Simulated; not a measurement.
GeClBr (Janus 1T monolayer) at its r2SCAN geometry, run at 2 levels of theory. No magnetic order. The prototype was imposed, so other structures may be more stable.

The PBE+SOC input:
```yaml
crystal:
  lattice:
    - [3.9621970046, 0.0, 0.0]
    - [-1.9810985023, 3.4313632608, 0.0]
    - [0.0, 0.0, 29.2713101824]
  atoms:
    - { symbol: Ge, position: [0.0, 0.0, 0.3098893456] }
    - { symbol: Cl, position: [0.3333333333, 0.6666666667, 0.3586886238] }
    - { symbol: Br, position: [0.6666666667, 0.3333333333, 0.2538269326] }
  periodic: [true, true, false]
kpoints:
  mp_grid: { grid: [12, 12, 1] }
  band_path:
    path:
      - [0.0, 0.0, 0.0]
      - [0.5, 0.0, 0.0]
      - [0.3333333333, 0.3333333333, 0.0]
      - [0.145833, 0.145833, 0.0]
      - [0.05, 0.0, 0.0]
    npoints: 1
hamiltonian:
  xc: pbe
scf:
  occupations: { method: fixed }
  n_extra_bands: 8
magnetization:
  noncollinear: true
  spin_orbit: true
output:
  forces: true
  stress: true
  eigenvalues: true
```

Main results, then, where recorded, the levels near the gap in eV from the Fermi energy (columns number the bands from 0), one row a point of the path (Γ, M, K, K–Γ (0.56), Γ–M (0.10)):
```
Crystal: 3 atoms, lattice volume = 397.965 Å³
Symmetry: 6 space group operations + 6 with time reversal
Magnetic group: BNS 156.50 (UNI 1280)
```
```
Basis set: ecut = 420 eV, 7849 PW (Γ)
k-points: 19 of 144 (time reversal used)
SCF 1 converged in 10 iterations: F = -8160.144113 eV  dr2 = 7.69e-9
Free energy (F): -8160.144113 eV
Fermi energy:    -6.697518 eV
--- Forces (eV/Å), atoms counted from 1 ---
  atom   1  Ge      0.00000      0.00000      0.02865
  atom   2  Cl      0.00000      0.00000      0.09563
  atom   3  Br      0.00000      0.00000    -0.12428
--- 2D stress c σ (N/m, compression-positive) ---
        0.605285       0.000000       0.000000
        0.000000       0.605285       0.000000
        0.000000       0.000000       0.000000
  P = ½ c Tr σ = 0.6053 N/m
```
```tsv
band_20	band_21	band_22	band_23	band_24	band_25	band_26	band_27	band_28	band_29	band_30	band_31	band_32	band_33
-1.771	-1.771	-1.354	-1.354	-1.026	-1.026	-0.572	-0.572	2.467	2.467	3.694	3.694	3.883	3.883
-2.571	-2.571	-1.714	-1.714	-1.424	-1.424	-0.641	-0.641	3.467	3.467	4.580	4.580	4.840	4.840
-3.196	-3.112	-1.867	-1.698	-1.634	-1.605	-0.115	-0.015	4.258	4.332	4.443	4.555	4.851	4.910
-2.120	-2.030	-1.807	-1.623	-1.446	-1.377	-0.111	0.006	3.500	3.607	3.827	3.914	4.416	4.421
-1.773	-1.770	-1.466	-1.327	-1.110	-1.078	-0.521	-0.428	2.552	2.570	3.686	3.698	3.883	3.884
```

The PBE+SOC gap is indirect, 2.46 eV (K–Γ (0.56 of the way from K) to Γ), below the direct gap of 2.98 eV at Γ–M (0.10 of the way from Γ).

PBE0. Against the first input these blocks differ (the band path and keys that only write files left aside):
```yaml
kpoints:
  mp_grid: { grid: [6, 6, 1] }
hamiltonian:
  xc: pbe0
scf:
  occupations: { method: fixed }
  n_extra_bands: 4
```
(magnetization left out)

```
Basis set: ecut = 420 eV, 7849 PW (Γ)
k-points: 7 of 36 (time reversal used)
SCF 1 stopped early in 2 iterations: F = -8159.673703 eV  dr2 = 3.63e-4
Exchange kernel: α = 0.2500, full range, Wigner–Seitz truncation, v(0) = 20142.2427 eV·Å³, q-mesh 6×6×1
SCF 2 stopped early in 8 iterations: F = -8162.941348 eV  dr2 = 1.16e-6
hybrid outer 1: dexx = +1.244e-2 eV, tail = 6.01e-5 eV
SCF 3 converged in 5 iterations: F = -8162.941364 eV  dr2 = 1.40e-10
hybrid outer 2: dexx = +6.069e-7 eV, tail = 2.81e-8 eV, Δε = 1.18e-3 eV, ΔF = 6.60e-3 eV/Å
Free energy (F): -8162.941365 eV
Fermi energy:    -7.764322 eV
--- Forces (eV/Å), atoms counted from 1 ---
  atom   1  Ge      0.00000      0.00000      0.01221
  atom   2  Cl      0.00000      0.00000    -0.03847
  atom   3  Br      0.00000      0.00000      0.02634
--- 2D stress c σ (N/m, compression-positive) ---
        0.160196       0.000000       0.000000
        0.000000       0.160196       0.000000
        0.000000       0.000000       0.000000
  P = ½ c Tr σ = 0.1602 N/m
```
```tsv
band_10	band_11	band_12	band_13	band_14	band_15	band_16
-2.007	-1.343	-1.343	-0.541	4.104	5.478	5.478
-2.929	-1.877	-1.693	-0.654	5.156	6.343	6.622
-3.515	-2.042	-1.859	-0.012	6.041	6.274	6.686
-2.357	-1.921	-1.645	0.008	5.254	5.568	6.167
-1.998	-1.467	-1.350	-0.439	4.200	5.443	5.509
```

With PBE0 the valence top lies at K–Γ (0.56 of the way from K) and the conduction bottom at Γ, 4.10 eV higher; the smallest vertical gap, at Γ–M (0.10 of the way from Γ), is 4.64 eV. The mean stress, +0.2 N/m, is small, and the program warns that its thresholds are loose for a hybrid's stress.

Small level splittings and stresses of the hybrids carry the error of their coarser meshes.

Totals of different functionals, or with and without spin-orbit coupling, can't be compared.

Only the levels marked +SOC include spin-orbit coupling.

The meshes of the hybrids are coarse, so their gaps aren't converged to the digits shown.

For some runs the program warns that the potential is rough where the density is thin, which bears on empty states near the vacuum.

Timing: 5 timed runs behind this (inputs of 3 atoms) took 7.6 s to 2.9 min of wall time each (median 33 s), on 4 threads of Intel Xeon Platinum 8259CL (Skylake/Cascade Lake). Of these: PBE band structure, 7.6 s; r2SCAN relaxation, 33 s; PBE relaxation, 38 s; PBE0 single point, 2.9 min. Launch command: `dft run input.yaml --threads 4 --pin off --max-ram 5529MiB --backend cpu --events-out ev --progress --plain --runs-dir out`. Each time covers all that its run computed. The hosts were shared, so the times are rough. The program was a development build.
